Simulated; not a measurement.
input.yaml

```yaml
crystal:
  lattice:
    - [-1.3602435347, 1.6548415791, 1.2133114688]
    - [1.6548415791, -1.3602435347, 1.2133114688]
    - [2.7728474957, 2.7728474957, -0.6737546108]
  atoms:
    - { symbol: Mn, position: [0.0416895037, 0.9583104963, 0.0] }
    - { symbol: Mn, position: [0.7083104963, 0.2916895037, 0.5] }
hamiltonian:
  xc: revpbe
  pseudopotentials:
    kind: paw
    paw:
      Mn: "pseudopotentials/Mn.paw"
basis:
  ecutwfc: 420
  fft_grid_basis: typed
kpoints:
  mp_grid: { grid: [16, 16, 9], shift: [0, 0, 0] }
magnetization:
  spin_polarized: false
scf:
  occupations: { method: fermi_dirac, width: 0.1 }
  lower_state_search: "off"
output:
  stress: true
```

Terminal output

```
Engine: dft, x86_64-unknown-linux-gnu
Pseudopotentials: kind: paw
Pseudopotential: Mn, paw, valence charge 15, recommended cutoff 420 eV (normal) 
Functional definition: revPBE
  parameter kappa = 1.245
  parameter beta = 0.06672455060314922
  exchange = pbe_x(kappa = kappa, mu = beta*pi^2/3)
  correlation = pbe_c(beta = beta)
Crystal: 2 atoms, lattice volume = 20.886 Å³
Basis set: ecut = 420 eV, 391 PW (Γ)
Bands: 19, of which v1, the nominal top of the filled ones, is band 15 counted from 1 (14 counted from 0)
Symmetry: 4 space group operations
Space group: C2/c (ITA 15), of the structure as read, at distance tolerance 2.8e-5 Å
k-points: 617 of 2304
Non-local potential: Mn, projectors of the file, l = 0: 3, l = 1: 2, l = 2: 3, l = 3: 1
PAW form: soft (Blöchl's): semilocal exchange-correlation on the pseudo side does not see the compensation charge
PAW frozen core: Mn, regenerated for the run's functional, and the local potential with it (the file was generated under x = pbe(κ = 0.804, μ = 0.2195149727645171), c = pbe(β = 0.06672455060314922))
PAW one-centre angular grid: Mn, 590 points (default); XC on 64 Gauss nodes
Initial density: superposition of atomic densities (neutral atoms: chi_scale 0, normalization atom), corrected by the library's trained network
Initial wavefunctions: pseudopotential atomic-orbital guess
Functional: x = revpbe(κ = 1.245, μ = 0.2195149727645171), c = pbe(β = 0.06672455060314922)
SCF iter   1: F=—  HF=-7804.132135 eV  |F-HF|=—  |Δ(HF+E_count)|=         —  Δρ=5.89e-3  dr2=3.76e-3  ethr=1.77e-3  ⟨swp⟩=3.8  Hψ=41950  notcnv=0
SCF iter   2: F=—  HF=-7804.132147 eV  |F-HF|=—  |Δ(HF+E_count)|=   1.27e-5  Δρ=2.78e-3  dr2=7.55e-4  ethr=1.25e-5  ⟨swp⟩=2.3  Hψ=24194  notcnv=0
SCF iter   3: F=—  HF=-7804.132406 eV  |F-HF|=—  |Δ(HF+E_count)|=   2.59e-4  Δρ=5.50e-4  dr2=2.92e-5  ethr=2.52e-6  ⟨swp⟩=2.2  Hψ=15784  notcnv=0
SCF iter   4: F=—  HF=-7804.132413 eV  |F-HF|=—  |Δ(HF+E_count)|=   6.95e-6  Δρ=9.93e-5  dr2=1.14e-6  ethr=9.73e-8  ⟨swp⟩=2.0  Hψ=16831  notcnv=0
SCF iter   5: F=—  HF=-7804.132414 eV  |F-HF|=—  |Δ(HF+E_count)|=   2.64e-7  Δρ=3.47e-5  dr2=1.21e-7  ethr=3.81e-9  ⟨swp⟩=2.0  Hψ=16360  notcnv=0
SCF iter   6: F=-7804.132414 eV  HF=-7804.132414 eV  |F-HF|=7.72e-9  |Δ(HF+E_count)|=   1.28e-8  Δρ=1.19e-5  dr2=1.02e-8  ethr=3.33e-10  ⟨swp⟩=4.3  Hψ=42894  notcnv=0
SCF 1 converged in 6 iterations: F = -7804.132414 eV  dr2 = 1.02e-8
SCF converged after 6 iterations
Free energy (F): -7804.132414 eV
Harris-Foulkes:  -7804.132414 eV  (|F-HF|=7.72e-9)
Internal energy: -7804.042765 eV  (E = F + TS)
E sigma→0 (E₀):  -7804.087589 eV
Entropy (-TS):   -0.089648 eV (-44.824 meV/atom)
Fermi energy:    20.979128 eV
--- Per-component energies (eV) ---
  E_band       = -293.259384
  E_kinetic    = 618.962606
  E_local      = -3062.295942  (includes V_loc(G=0)·N_el)
  E_nonlocal   = 471.129309
  E_hartree    = 1280.623718
  E_xc         = -232.528900
  E_vxc        = -297.839988  (∫ρ·V_xc dr)
  E_paw        = -2598.911140  (= ΣΔE_a)
  E_vpaw       = -584.459489  (= ΣTr[D̂ρ^β])
  E_aug_tail   = -0.000018  (compensation charges beyond the density's cutoff)
  E_ewald      = -4280.951336
  E_core_change = -0.071063  (= ΣΔE_core)
  E_smearing   = -0.089648  (= −TS)
  E_closure    = -0.000000  (closes the sum)
  Σ components = -7804.132414   (vs F -7804.132414, Δ=0.00e0)
--- Stress (GPa, compression-positive) ---
       11.964509       0.068966      -0.009792
        0.068966      11.964509      -0.009792
       -0.009792      -0.009792      11.868819
  P = ⅓ Tr σ = 11.9326 GPa (119.326 kbar)
```

Timing: the revPBE equation of state behind this (2 atoms in its input) took 3 s on 2 threads (processor not recorded). The program was a development build.
